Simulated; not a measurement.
# CrSe2: the cost of one run

Computed with an electronic-structure code (DFT PBE, scalar-relativistic, plane waves, PAW, unless a step's input says otherwise).

### Step 1. The system as given

The structure is cubic, space group Fm-3m (No. 225). The conventional cell has a = 6.427 Å, b = 6.427 Å, c = 6.427 Å, α = 90.00°, β = 90.00°, γ = 90.00°. Around Cr (site symmetry m-3m) lie 8 Se at 2.78 Å. Around Se (site symmetry -43m) lie 4 Cr at 2.78 Å.

As a file:

```cif
data_structure
_symmetry_space_group_name_H-M 'Fm-3m'
_symmetry_Int_Tables_number 225
_cell_length_a 6.4272
_cell_length_b 6.4272
_cell_length_c 6.4272
_cell_angle_alpha 90.000
_cell_angle_beta 90.000
_cell_angle_gamma 90.000
_cell_volume 265.50
loop_
_atom_site_label
_atom_site_type_symbol
_atom_site_symmetry_multiplicity
_atom_site_Wyckoff_symbol
_atom_site_fract_x
_atom_site_fract_y
_atom_site_fract_z
_atom_site_occupancy
Cr1 Cr 4 a 0.00000 0.00000 0.00000 1
Se1 Se 8 c 0.25000 0.75000 0.75000 1
```

Recipe of the guess: species swapped into a database cell of Ga2Au (Fm-3m, No. 225), with Se on the Ga sites and Cr on the Au sites. Its size is a rough estimate.

### Step 2. Probe: one point on a coarse mesh

The input, input.yaml:

```yaml
crystal:
  lattice:
    - [0.0, 3.21359134, 3.21359134]
    - [3.21359134, 0.0, 3.21359134]
    - [3.21359134, 3.21359134, 0.0]
  atoms:
    - { symbol: Cr, position: [0.0, 0.0, 0.0], spin: 3.0 }
    - { symbol: Se, position: [0.25, 0.25, 0.25] }
    - { symbol: Se, position: [0.75, 0.75, 0.75] }
basis:
  ecutwfc: 420
kpoints:
  mp_grid: { grid: [6, 6, 6] }
hamiltonian:
  xc: pbe
scf:
  occupations: { method: gaussian, width: 0.1 }
  lower_state_search: "off"
output:
  forces: true
  stress: true
  eigenvalues: true
  populations: true
magnetization:
  spin_polarized: true
```

Started as:

```bash
dft run input.yaml --threads 1 --pin off --max-ram 2048MiB --backend cpu --events-out ev --progress --plain --runs-dir out
```

**Question.** How long does this run take on 1 thread of Intel Xeon Platinum 8259CL at 2.50GHz (Skylake/Cascade Lake), shared host, and how much memory does it need?

About 5 s, with a peak of 0.43 GiB.
